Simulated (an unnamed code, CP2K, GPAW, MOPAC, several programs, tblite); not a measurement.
# What cheap methods get right for CaS, part 2 of 2

Aim: run CaS through methods of unlike cost and see what each gets, and at what price.

Several programs; a static lattice, no spin polarisation. The steps go on from the part before.

### 6 PBE/SZV (small basis, CP2K 2026.2)

The input, run.inp:

```
&GLOBAL
 PROJECT run
 RUN_TYPE ENERGY_FORCE
 PRINT_LEVEL LOW
&END GLOBAL
&FORCE_EVAL
 METHOD QS
 STRESS_TENSOR ANALYTICAL
 &DFT
  BASIS_SET_FILE_NAME BASIS_MOLOPT
  POTENTIAL_FILE_NAME GTH_POTENTIALS
  &QS
   EXTRAPOLATION USE_GUESS
  &END QS
  &MGRID
   CUTOFF 500
   REL_CUTOFF 50
  &END MGRID
  &XC
   &XC_FUNCTIONAL PBE
   &END XC_FUNCTIONAL
  &END XC
  &KPOINTS
   SCHEME MONKHORST-PACK 5 5 5
   SYMMETRY F
   FULL_GRID F
  &END KPOINTS
  &SCF
   ADDED_MOS 8
   EPS_SCF 1e-6
   MAX_SCF 80
   &DIAGONALIZATION
   &END DIAGONALIZATION
   &MIXING
    METHOD BROYDEN_MIXING
    ALPHA 0.3
   &END MIXING
   &SMEAR
    METHOD FERMI_DIRAC
    ELECTRONIC_TEMPERATURE [K] 232
   &END SMEAR
   &PRINT
    &ITERATION_INFO
    &END ITERATION_INFO
   &END PRINT
  &END SCF
  &PRINT
   &BAND_STRUCTURE
    FILE_NAME bands.bs
    ADDED_MOS 6
    &KPOINT_SET
     UNITS B_VECTOR
     SPECIAL_POINT 0.00000000 0.00000000 0.00000000
     NPOINTS 0
    &END KPOINT_SET
    &KPOINT_SET
     UNITS B_VECTOR
     SPECIAL_POINT 0.50000000 0.00000000 0.50000000
     NPOINTS 0
    &END KPOINT_SET
    &KPOINT_SET
     UNITS B_VECTOR
     SPECIAL_POINT 0.62500000 0.25000000 0.62500000
     NPOINTS 0
    &END KPOINT_SET
    &KPOINT_SET
     UNITS B_VECTOR
     SPECIAL_POINT 0.37500000 0.37500000 0.75000000
     NPOINTS 0
    &END KPOINT_SET
    &KPOINT_SET
     UNITS B_VECTOR
     SPECIAL_POINT 0.50000000 0.50000000 0.50000000
     NPOINTS 0
    &END KPOINT_SET
    &KPOINT_SET
     UNITS B_VECTOR
     SPECIAL_POINT 0.50000000 0.25000000 0.75000000
     NPOINTS 0
    &END KPOINT_SET
    &KPOINT_SET
     UNITS B_VECTOR
     SPECIAL_POINT 0.00000000 0.50000000 0.50000000
     NPOINTS 0
    &END KPOINT_SET
    &KPOINT_SET
     UNITS B_VECTOR
     SPECIAL_POINT 0.25000000 0.00000000 0.00000000
     NPOINTS 0
    &END KPOINT_SET
    &KPOINT_SET
     UNITS B_VECTOR
     SPECIAL_POINT 0.00000000 0.25000000 0.00000000
     NPOINTS 0
    &END KPOINT_SET
    &KPOINT_SET
     UNITS B_VECTOR
     SPECIAL_POINT 0.00000000 0.00000000 0.25000000
     NPOINTS 0
    &END KPOINT_SET
    &KPOINT_SET
     UNITS B_VECTOR
     SPECIAL_POINT 0.25000000 0.25000000 0.00000000
     NPOINTS 0
    &END KPOINT_SET
    &KPOINT_SET
     UNITS B_VECTOR
     SPECIAL_POINT 0.25000000 0.00000000 0.25000000
     NPOINTS 0
    &END KPOINT_SET
    &KPOINT_SET
     UNITS B_VECTOR
     SPECIAL_POINT 0.00000000 0.25000000 0.25000000
     NPOINTS 0
    &END KPOINT_SET
    &KPOINT_SET
     UNITS B_VECTOR
     SPECIAL_POINT 0.25000000 0.25000000 0.25000000
     NPOINTS 0
    &END KPOINT_SET
   &END BAND_STRUCTURE
  &END PRINT
 &END DFT
 &SUBSYS
  &CELL
   A 4.02760259 0.00000000 0.00000000
   B 2.01380129 3.48800616 0.00000000
   C 2.01380129 1.16266872 3.28852374
  &END CELL
  &COORD
   SCALED
   Ca -0.00000000 0.00000000 0.00000000
   S 0.50000000 0.50000000 0.50000000
  &END COORD
  &KIND Ca
   BASIS_SET SZV-MOLOPT-SR-GTH
   POTENTIAL GTH-PBE
  &END KIND
  &KIND S
   BASIS_SET SZV-MOLOPT-SR-GTH
   POTENTIAL GTH-PBE
  &END KIND
 &END SUBSYS
 &PRINT
  &STRESS_TENSOR
  &END STRESS_TENSOR
  &FORCES
  &END FORCES
 &END PRINT
&END FORCE_EVAL
```

Run with:

```
$ cp2k.psmp -i run.inp
```

The program printed (excerpt; [...] marks lines left out):

```text
[...]
 CP2K| version string:                                       CP2K version 2026.2
[...]
                             - Atoms:                                          2
[...]
                             - Spherical basis functions:                      9
[...]
 Number of electrons:                                                         16
[...]
     1 NoMix/Diag. 0.30E+00     0.99029502       -46.9362289723 -4.69E+01
[...]
     9 Broy./Diag. 0.30E+00     0.00000079       -46.6449485389  4.35E-06
  *** SCF run converged in     9 steps ***
[...]
  Overlap energy of the core charge distribution:               0.00000000000000
  Self energy of the core charge distribution:                -96.51155147135613
  Core Hamiltonian energy:                                     24.16870622555782
  Hartree energy:                                              33.44757159996034
  Exchange-correlation energy:                                 -7.74967489302388
  Electronic entropic energy:                                  -0.00000000000000
  Fermi energy:                                                 0.39962587925666
  Total energy:                                               -46.64494853886185
  Total energy (extrapolated to T->0):                        -46.64494853886185
[...]
 ENERGY| Total FORCE_EVAL ( QS ) energy [hartree]            -46.644947273332875
 FORCES| Atomic forces [hartree/bohr]
 FORCES|   Atom     x               y               z               |f|
 FORCES|      1 -8.06257929E-15 -1.29457369E-14  7.04051899E-15   1.67978033E-14
 FORCES|      2 -9.16882600E-15  2.62060823E-15 -1.54032405E-15   9.65958363E-15
 FORCES| Sum    -1.72314053E-14 -1.03251287E-14  5.50019493E-15
 FORCES| Total atomic force                                       2.08274279E-14
 STRESS| Analytical stress tensor [bar]
 STRESS|                        x                   y                   z
 STRESS|      x        6.18809439410E+04   1.03963325353E-01   7.35131705910E-02
 STRESS|      y        1.03963325353E-01   6.18800146924E+04   2.74106144405E-01
 STRESS|      z        7.35131705910E-02   2.74106144405E-01   6.18798431201E+04
 STRESS| 1/3 Trace                                             6.18802672512E+04
 STRESS| Determinant                                           2.36949906680E+14
[...]
```

Gap 1.26 eV; pressure 6.2 GPa.

Further single points at scaled volumes (the reference cell, shape and fractional coordinates held; logs not shown):

```csv
volume (Å³/atom),"energy (meV/atom, from the lowest)"
20.33,246.0
21.71,124.9
23.10,52.4
24.49,14.0
25.87,0.0
```

The lowest point lies at the end of the range, so no fit is made.

### 7 PBE (plane waves, the unnamed code)

The input, input.yaml:

```yaml
crystal:
  lattice:
    - [0.0, 2.8479451006, 2.8479451006]
    - [2.8479451006, 0.0, 2.8479451006]
    - [2.8479451006, 2.8479451006, 0.0]
  atoms:
    - { symbol: Ca, position: [0.0, 0.0, 0.0] }
    - { symbol: S, position: [0.5, 0.5, 0.5] }
kpoints:
  mp_grid: { grid: [8, 8, 8] }
  band_path:
    path:
      - [0.0, 0.0, 0.0]
      - [0.5, 0.0, 0.5]
      - [0.625, 0.25, 0.625]
      - [0.375, 0.375, 0.75]
      - [0.5, 0.5, 0.5]
      - [0.5, 0.25, 0.75]
      - [0.0, 0.5, 0.5]
    npoints: 1
hamiltonian:
  xc: pbe
scf:
  occupations: { method: fixed }
  n_extra_bands: 4
output:
  forces: true
  stress: true
  eigenvalues: true
```

Run with:

```
$ dft run input.yaml --threads 2 --pin off --max-ram 2764MiB --backend cpu --events-out ev --progress --plain --runs-dir out
```

The program printed:

```text
Warning: RAYON_NUM_THREADS=2 ignored (pool sized by the plan → 2); use --threads N
scf.n_extra_bands = 4 over 8 filled bands (N_el = 16.0): the run solves 12 bands
Engine: dft, aarch64-unknown-linux-gnu
Pseudopotentials: kind: paw
Pseudopotential: Ca, paw, valence charge 10, recommended cutoff 420 eV (normal), Ca.paw
Pseudopotential: S, paw, valence charge 6, recommended cutoff 420 eV (normal), S.paw
Functional definition: PBE
  parameter kappa = 0.804
  parameter beta = 0.06672455060314922
  exchange = pbe_x(kappa = kappa, mu = beta*pi^2/3)
  correlation = pbe_c(beta = beta)
Crystal: 2 atoms, lattice volume = 46.198 Å³
Basis set: ecut = 420 eV, 893 PW (Γ), exchange–correlation on 54×54×54 points (8 copies of the dense FFT grid, shifted against one another)
Bands: 12, of which v1, the nominal top of the filled ones, is band 8 counted from 1 (7 counted from 0)
Symmetry: 48 space group operations
Space group: Fm-3m (ITA 225), of the structure as read, at distance tolerance 3.6e-5 Å
k-points: 29 of 512
Non-local potential: Ca, projectors of the file, l = 0: 3, l = 1: 2, l = 2: 2
Non-local potential: S, projectors of the file, l = 0: 2, l = 1: 2, l = 2: 2
PAW form: soft (Blöchl's): semilocal exchange-correlation on the pseudo side does not see the compensation charge
PAW one-centre angular grid: Ca, 110 points (default); XC on 64 Gauss nodes
PAW one-centre angular grid: S, 110 points (default); XC on 64 Gauss nodes
Initial density: superposition of atomic densities (neutral atoms: chi_scale 0, normalization atom), corrected by the library's trained network
Initial wavefunctions: pseudopotential atomic-orbital guess
Functional: x = pbe(κ = 0.804, μ = 0.2195149727645171), c = pbe(β = 0.06672455060314922)
SCF iter   1: F=—  HF=-2723.261554 eV  |F-HF|=—  |Δ(HF+E_count)|=         —  Δρ=3.78e-4  dr2=4.03e-5  ethr=1.77e-3  ⟨swp⟩=4.7  Hψ=1969  notcnv=0  defer=13
preconditioner: auto → none  [insulator: Δε(μ)=2.358 eV  Ē_g=16.316 eV  n_scr=14 (ndim 8)  ℏωp=20.4 eV  f_vac=0.000  ε∞_Penn≈2.6]
SCF iter   2: F=—  HF=-2723.261483 eV  |F-HF|=—  |Δ(HF+E_count)|=   7.17e-5  Δρ=2.91e-4  dr2=6.35e-5  ethr=2.52e-7  ⟨swp⟩=3.0  Hψ=943  notcnv=0  defer=53
SCF iter   3: F=—  HF=-2723.261483 eV  |F-HF|=—  |Δ(HF+E_count)|=   2.18e-7  Δρ=9.17e-5  dr2=1.64e-6  ethr=2.52e-7  ⟨swp⟩=2.8  Hψ=634  notcnv=0  defer=53
SCF iter   4: F=—  HF=-2723.261493 eV  |F-HF|=—  |Δ(HF+E_count)|=   1.00e-5  Δρ=4.56e-5  dr2=5.41e-7  ethr=1.03e-8  ⟨swp⟩=2.1  Hψ=494  notcnv=0  defer=53
SCF iter   5: F=—  HF=-2723.261496 eV  |F-HF|=—  |Δ(HF+E_count)|=   2.76e-6  Δρ=1.28e-5  dr2=1.03e-7  ethr=3.38e-9  ⟨swp⟩=3.0  Hψ=551  notcnv=0  defer=53
SCF iter   6: F=-2723.261496 eV  HF=-2723.261496 eV  |F-HF|=1.28e-8  |Δ(HF+E_count)|=   1.92e-8  Δρ=4.82e-6  dr2=1.69e-8  ethr=6.25e-10  ⟨swp⟩=7.4  Hψ=1997  notcnv=0
SCF 1 converged in 6 iterations: F = -2723.261496 eV  dr2 = 1.69e-8
NSCF: frozen V_eff on 7 k-points
SCF converged after 6 iterations
Free energy (F): -2723.261496 eV
Harris-Foulkes:  -2723.261496 eV  (|F-HF|=1.28e-8)
Internal energy: -2723.261496 eV  (E = F + TS)
E sigma→0 (E₀):  -2723.261496 eV
Fermi energy:    5.963909 eV
--- Per-component energies (eV) ---
  E_band       = -134.715277
  E_kinetic    = 386.544616
  E_local      = -823.958211  (includes V_loc(G=0)·N_el)
  E_nonlocal   = 91.671573
  E_hartree    = 270.665394
  E_xc         = -236.041402
  E_vxc        = -260.847607  (∫ρ·V_xc dr)
  E_paw        = -1458.667841  (= ΣΔE_a)
  E_vpaw       = -69.457919  (= ΣTr[D̂ρ^β])
  E_aug_tail   = -0.000004  (compensation charges beyond the density's cutoff)
  E_ewald      = -953.475621
  E_smearing   = -0.000000  (= −TS)
  E_closure    = 0.000000  (closes the sum)
  Σ components = -2723.261496   (vs F -2723.261496, Δ=0.00e0)
--- Forces (eV/Å), atoms counted from 1 ---
  atom   1  Ca    -0.00000000     0.00000000     0.00000000
  atom   2  S      0.00000000    -0.00000000     0.00000000
  max |Σ_I F_I| component: 5.92e-30 eV/Å
--- Stress (GPa, compression-positive) ---
        0.484538       0.000000      -0.000000
        0.000000       0.484538       0.000000
        0.000000       0.000000       0.484538
  P = ⅓ Tr σ = 0.4845 GPa (4.845 kbar)
--- Band table (eV; the first three rows and the last of 29) ---
  k-point 0: bands = ["-33.2487", "-14.2274", "-14.2274", "-14.2274", "-5.3543", "5.9639", "5.9639", "5.9639", "10.1153", "10.1282", "10.1282", "10.1282"]
  k-point 1: bands = ["-33.2471", "-14.2524", "-14.2293", "-14.2293", "-5.2473", "5.3059", "5.7403", "5.7403", "10.1222", "10.3556", "10.3556", "10.8857"]
  k-point 2: bands = ["-33.2431", "-14.3116", "-14.2339", "-14.2339", "-4.9757", "4.1452", "5.2996", "5.2996", "10.2481", "10.9327", "10.9327", "12.1330"]
  k-point 28: bands = ["-33.2338", "-14.3123", "-14.3123", "-14.2856", "-4.6173", "4.1859", "4.1859", "4.4200", "10.7876", "10.7876", "11.9542", "12.3824"]
```

It took 0.86 s on 2 threads of Arm Neoverse V1, shared host; peak memory 0.27 GiB.

Gap 2.36 eV; pressure 0.5 GPa.

An earlier relaxation at this level, not shown, gives 23.31 Å³ an atom.

Further single points at scaled volumes (its own cell, shape and fractional coordinates held; logs not shown):

```csv
volume (Å³/atom),"energy (meV/atom, from the lowest)"
21.91,16.2
22.61,3.8
23.31,0.0
24.01,3.7
24.71,13.8
```

A third-order Birch-Murnaghan fit gives V₀ = 23.30 Å³ an atom and B₀ = 57 GPa, with shape and fractional coordinates held.

### 8 r2SCAN (plane waves, the unnamed code)

Edit input.yaml of step 7 so:

```diff
@@ -21,3 +21,3 @@
 hamiltonian:
-  xc: pbe
+  xc: r2scan
 scf:
```

Run with:

```
$ dft run input.yaml --threads 2 --pin off --max-ram 2764MiB --backend cpu --events-out ev --progress --plain --runs-dir out
```

The program printed (excerpt; [...] marks lines left out):

```text
Warning: RAYON_NUM_THREADS=2 ignored (pool sized by the plan → 2); use --threads N
scf.n_extra_bands = 4 over 8 filled bands (N_el = 16.0): the run solves 12 bands
[...]
[... 1 set-up line as earlier in the session ...]
Pseudopotential: Ca, paw, valence charge 10, recommended cutoff 500 eV (meta_gga), Ca.paw
Pseudopotential: S, paw, valence charge 6, recommended cutoff 500 eV (meta_gga), S.paw
Functional definition: r2SCAN
[...]
Crystal: 2 atoms, lattice volume = 46.198 Å³
Basis set: ecut = 500 eV, 1211 PW (Γ), exchange–correlation on 120×120×120 points (64 copies of the dense FFT grid, shifted against one another)
Bands: 12, of which v1, the nominal top of the filled ones, is band 8 counted from 1 (7 counted from 0)
[... 2 set-up lines as earlier in the session ...]
k-points: 29 of 512
[...]
SCF iter   1: F=—  HF=-2732.366110 eV  |F-HF|=—  |Δ(HF+E_count)|=         —  Δρ=5.29e-3  dr2=1.11e-2  dr2_τ=8.11e-3  ethr=1.77e-3  ⟨swp⟩=4.3  Hψ=1960  notcnv=0  defer=36
[...]
SCF iter   6: F=-2732.411438 eV  HF=-2732.411438 eV  |F-HF|=9.14e-11  |Δ(HF+E_count)|=   6.69e-8  Δρ=2.55e-6  dr2=2.31e-9  dr2_τ=1.65e-10  ethr=3.71e-10  ⟨swp⟩=5.3  Hψ=2232  notcnv=0
[...]
NSCF: frozen V_eff on 7 k-points
SCF converged after 6 iterations
Free energy (F): -2732.411438 eV
[...]
E sigma→0 (E₀):  -2732.411438 eV
Fermi energy:    5.723153 eV
[...]
--- Forces (eV/Å), atoms counted from 1 ---
  atom   1  Ca    -0.00000000     0.00000000    -0.00000000
  atom   2  S      0.00000000    -0.00000000    -0.00000000
[...]
--- Stress (GPa, compression-positive) ---
       -0.005273      -0.000000       0.000000
        0.000000      -0.005273       0.000000
       -0.000000      -0.000000      -0.005273
  P = ⅓ Tr σ = -0.0053 GPa (-0.053 kbar)
--- Band table (eV; the first three rows and the last of 29) ---
  k-point 0: bands = ["-35.0117", "-15.1083", "-15.1083", "-15.1083", "-6.0673", "5.7232", "5.7232", "5.7232", "10.3841", "10.3841", "10.3841", "10.6477"]
[...]
```

Run time: 1.8 s. Hardware: 2 threads of Arm Neoverse V1, shared host; peak memory 0.4 GiB.

Gap 2.80 eV; pressure 0.0 GPa.

An earlier relaxation at this level, not shown, gives 23.10 Å³ an atom.

Further single points at scaled volumes (its own cell, shape and fractional coordinates held; logs not shown):

```
volume (Å³/atom)  energy (meV/atom, from the lowest)
           21.71                                17.7
           22.41                                 4.2
           23.10                                 0.0
           23.79                                 3.8
           24.49                                14.4
```

A third-order Birch-Murnaghan fit gives V₀ = 23.10 Å³ an atom and B₀ = 61 GPa, with shape and fractional coordinates held.

### 9 Cost against accuracy

Run the same way but not shown above: PM7, PBE/single-zeta, coarse PBE, GLLB-SC.

Gap and time are those of the single point on the reference cell; the volume comes from each method's relaxation, or else from its energy curve; the modulus is at fixed shape. Times are rough (shared host). GLLB-SC's gap includes its derivative discontinuity.

```csv
method,kind,gap (eV),volume (Å³/atom),B₀ (GPa),atoms computed,CPU time
PM6,semi-empirical,6.04,–,–,64,–
PM7,semi-empirical,1.91,–,–,64,–
GFN1-xTB (tblite),tight binding,0.00,–,–,64,–
GFN2-xTB (tblite),tight binding,0.66,24.24,27,64,–
PBE/DZVP,small basis,2.42,23.60,57,2,–
PBE/single-zeta,small basis,2.85,–,–,2,–
PBE/SZV,small basis,1.26,–,–,2,–
coarse PBE,low cutoff and mesh,2.38,–,–,2,0.61 s
GLLB-SC,model potential,4.70,–,–,2,–
PBE,plane waves,2.36,23.31,57,2,1.6 s
r2SCAN,plane waves,2.80,23.10,61,2,3.5 s
```

### 10 What came out

What follows sums up all 2 parts.

| quantity | value |
| --- | --- |
| r2SCAN | gap 2.80 eV, 23.10 Å³/atom, B₀ 61 GPa |
| gap: nearest and farthest of the other methods | PBE/single-zeta (+0.04 eV), PM6 (+3.24 eV) |
| volume: nearest and farthest of the other methods | PBE/DZVP (+2.2 %), GFN2-xTB (tblite) (+4.9 %) |
| bulk modulus: nearest and farthest of the other methods | PBE/DZVP (-7 %), GFN2-xTB (tblite) (-56 %) |

**Reading.** Among the 9 methods compared for the gap (full PBE left aside), PBE/single-zeta is nearest to r2SCAN and PM6 farthest. Among the 2 methods compared for the volume (full PBE left aside), PBE/DZVP is nearest to r2SCAN and GFN2-xTB (tblite) farthest. For the bulk modulus, of the 2 methods compared (full PBE left aside), PBE/DZVP comes nearest to r2SCAN and GFN2-xTB (tblite) is farthest. A minimal basis or a coarse cutoff and mesh shifts results by its own error, so closeness to r2SCAN can be chance. Cluster runs see only the k-points that fold onto the zone centre, so their gaps can miss the band edges. GLLB-SC is compared with its derivative discontinuity added. No volume is given for PM6, PM7, GFN1-xTB (tblite), PBE/single-zeta, PBE/SZV, coarse PBE, which can hide a larger miss. GFN1-xTB (tblite) disagrees with r2SCAN even on whether there is a gap. r2SCAN is a yardstick, not the truth: it usually gives gaps below the measured ones.
